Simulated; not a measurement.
This CuCl2 structure is the end of a relaxation. The cell was found from a structure generator's guess, not taken from experiment.

The calculation used DFT PBE, scalar-relativistic, plane waves, PAW. Cutoff 420 eV, Γ-centred mesh, Gaussian smearing, no spin polarisation.

```cif
data_structure
_symmetry_space_group_name_H-M 'P 1'
_symmetry_Int_Tables_number 1
_cell_length_a 4.3715
_cell_length_b 4.3715
_cell_length_c 4.3715
_cell_angle_alpha 60.000
_cell_angle_beta 60.000
_cell_angle_gamma 60.000
_cell_volume 59.07
loop_
_atom_site_label
_atom_site_type_symbol
_atom_site_fract_x
_atom_site_fract_y
_atom_site_fract_z
_atom_site_occupancy
Cu1 Cu 0.00000 0.00000 0.00000 1
Cl1 Cl 0.25000 0.25000 0.25000 1
Cl2 Cl 0.75000 0.75000 0.75000 1
```

Energies over the elements count from the elements' standard structures at the same level (Cl₂ as a molecule), with no fitted energy shifts.

Task: Find its symmetry and describe it.

Result: Fm-3m (No. 225), the fluorite type. Conventional cell: a = 6.182 Å. Around Cu lie 8 Cl at 2.68 Å; Cl is surrounded by 4 Cu at 2.68 Å and 6 Cl at 3.09 Å.

Task: How far does it lie from the elements in energy?

Result: −0.06 eV/atom. It lies below the elements, which doesn't yet make it stable against other compounds or structures.

Task: Is it a metal?

Result: Yes, bands cross the Fermi level on the 14×14×14 mesh.

Task: From what recipe could a structure generator have reached it?

Result: One such recipe: ordered vacancies on the cation sites of caesium chloride (Fm-3m, No. 225). Other recipes can lead to the same cell.

The last run used a 14×14×14 mesh for its 3-atom cell and Gaussian smearing of 0.10 eV. In such compounds of Cu a zero gap at this level may well be an artefact, since no Hubbard U is applied. An odd number of electrons in the primitive cell allows no gap without spin; a larger cell or a magnetic state could open one. A structure relaxed within its symmetry needn't be a true minimum.

Wall time of the runs with 3 atoms in the input, where recorded: PBE cell relaxation, 24 s; PBE single point, 29 s. They ran on one thread of Arm Neoverse V2. Launch command: `dft run input.yaml --threads 1 --pin off --max-ram 2048MiB --backend cpu --events-out ev --progress --plain --runs-dir out`. Each time covers all that its run computed. The hosts were shared with other jobs. The program was a development build.
